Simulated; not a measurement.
# Pressure against volume in ErAg

The cell was reached from a generator's guess, though it ends in a space group that the part of the Crystallography Open Database at hand lists for this formula.

Method: DFT PBE, scalar-relativistic, plane waves, PAW, and for the lanthanide a 4f-in-core norm-conserving potential. Settings of the last relaxation (2-atom cell): 770 eV, 12×12×12 k points, Gaussian smearing of 0.10 eV, no spin polarisation.

```
CELL_PARAMETERS angstrom
3.59294 0.00000 0.00000
0.00000 3.59294 0.00000
0.00000 0.00000 3.59294
ATOMIC_POSITIONS crystal
Er 0.50000 0.50000 0.50000
Ag 0.00000 0.00000 0.00000
```

The cell was set to several volumes, with shape and atoms relaxed at each where symmetry leaves them free. Pressure is positive in compression, and energies count from the lowest row. No row has a gap on its mesh.

| row | V (Å³/atom) | P (GPa) | ΔE (meV/atom) |
| --- | --- | --- | --- |
| 1 | 20.408 | 12.60 | 97.3 |
| 2 | 21.104 | ? | ? |
| 3 | 21.800 | 5.27 | 21.5 |
| 4 | 22.495 | 2.42 | 5.0 |
| 5 | 23.191 | 0.00 | 0.0 |
| 6 | 23.887 | -2.05 | 4.7 |
| 7 | 24.582 | -3.77 | 17.6 |
| 8 | 25.510 | -5.66 | 45.4 |

Task: Find B = −V·ΔP/ΔV from rows 4 and 6 and from rows 1 and 3, and from the two its slope B′ and its value B0 at zero pressure.

Result: Rows 4 and 6 give −(22.495 + 23.887)/2 × (-2.05 − (2.42))/(23.887 − 22.495) = 74.5 GPa at a mean pressure of 0.19 GPa. Rows 1 and 3 give −(20.408 + 21.800)/2 × (5.27 − (12.60))/(21.800 − 20.408) = 111.1 GPa at a mean pressure of 8.93 GPa. So B′ = (111.1 − 74.5)/(8.93 − (0.19)) = 4.19 and B0 = 74.5 − 4.19 × (0.19) = 73.7 GPa. A third-order Birch–Murnaghan fit to all the energies gives B0 = 74.2 GPa and B′ = 4.5.

Task: Estimate the pressure and energy of row 2.

Result: From row 5, V0 = 23.191 × (1 + (0.00)/73.7) = 23.191 Å³/atom. Murnaghan's form P = (B0/B′)·[(V0/V)^B′ − 1] gives (73.7/4.19) × [(23.191/21.104)^4.19 − 1] = 8.52 GPa; the computed pressure is 8.63 GPa, so the estimate is off by -0.11 GPa. The work of compression from row 3, with the mean of the two pressures, gives ΔE = 21.5 + (8.52 + 5.27)/2 × (21.800 − 21.104)/160.2 × 1000 = 51.5 meV/atom (1 eV/Å³ = 160.2 GPa); the computed value is 51.5 meV/atom.

All volumes keep the k mesh of the relaxed cell. Symmetry constrained the relaxation, so the result can be a saddle point.

The lanthanide is trivalent by construction, without f bands, f moments or other valences.

Wall times with 2 atoms in the input, where recorded: PBE single point (7 runs), 6.5 to 12 s each; PBE cell relaxation (2 runs), 5.9 to 37 s each. They ran on one thread of Arm Neoverse V2. Launch command: `dft run input.yaml --threads 1 --pin off --max-ram 2816MiB --backend cpu --events-out ev --progress --plain --runs-dir out`. Each time covers all that its run computed. The hosts were shared, and the program was a development build.
